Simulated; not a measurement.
These are results of DFT PBE, scalar-relativistic, plane waves, PAW, not measurements. All cells share a 420 eV cutoff and Γ-centred k meshes spaced at most about 0.3 Å⁻¹ (about 0.25 or finer for metals, 2π included). Collinear spin in cells that started with moments and kept them past the coarse steps, no spin elsewhere.

These are static total energies at zero pressure.

Two relaxed structures of CoSi3Ru2:

A. (site moments Co 0.6; Ru 0.1 (×2) μB) Space group P-3m1 (No. 164), trigonal, a = 4.088 Å, c = 5.061 Å. Co is surrounded by 8 Si at 2.48–2.53 Å and 6 Ru at 2.90 Å; around Si on a site of symmetry 3m lie 5 Ru at 2.46–2.60 Å, 3 Co at 2.48 Å and 6 Si at 2.82–2.94 Å; Si on a site of symmetry -3m is surrounded by 6 Ru at 2.51 Å, 2 Co at 2.53 Å and 6 Si at 2.94 Å; around Ru lie 8 Si at 2.46–2.60 Å, 3 Co at 2.90 Å and 3 Ru at 2.90 Å.

B. (site moments under 0.1 μB) Space group P4/mmm (No. 123), tetragonal, a = 2.917 Å, c = 8.497 Å. Around Co lie 8 Si at 2.44 Å, 2 Ru at 2.77 Å and 4 Co at 2.92 Å; around Si on a site of symmetry 4mm lie 4 Co at 2.44 Å, 4 Ru at 2.53 Å, 1 Si at 2.60 Å and 5 Si at 2.92–2.95 Å; Si on a site of symmetry 4/mmm is surrounded by 8 Ru at 2.54 Å and 6 Si at 2.92–2.95 Å; Ru has 8 Si at 2.53–2.54 Å, 1 Co at 2.77 Å and 5 Ru at 2.92–2.95 Å.

Question: Which placement of the atoms is lower in energy, and by how much?

Answer: B is lower, by 59 meV/atom. The two share one framework of sites and differ in which element sits where. A has space group P-3m1 (No. 164), 12.2 Å³/atom and no gap on its mesh; B has space group P4/mmm (No. 123), 12.0 Å³/atom and no gap. Counting Si atoms around Co and Ru (those within 1.25 times the shortest such distance or 1.15 times the sum of covalent radii), A and B both have Co 8, Ru 8. Their magnetic states differ too. Both come from invented guesses.

The magnetic state reached may not be the lowest. Cells relaxed within their symmetry can be saddle points.

Time and hardware: of two of the runs behind this (PBE cell relaxation; inputs of 6 atoms), the shorter took 4.1 min of wall time and the longer 5 min, on one thread of Intel Xeon at 2.7 GHz. Launch command: `dft run input.yaml --threads 1 --pin off --max-ram 2560MiB --backend cpu --events-out ev --progress --plain --runs-dir out`. The hosts were shared with other jobs. The program was a development build.
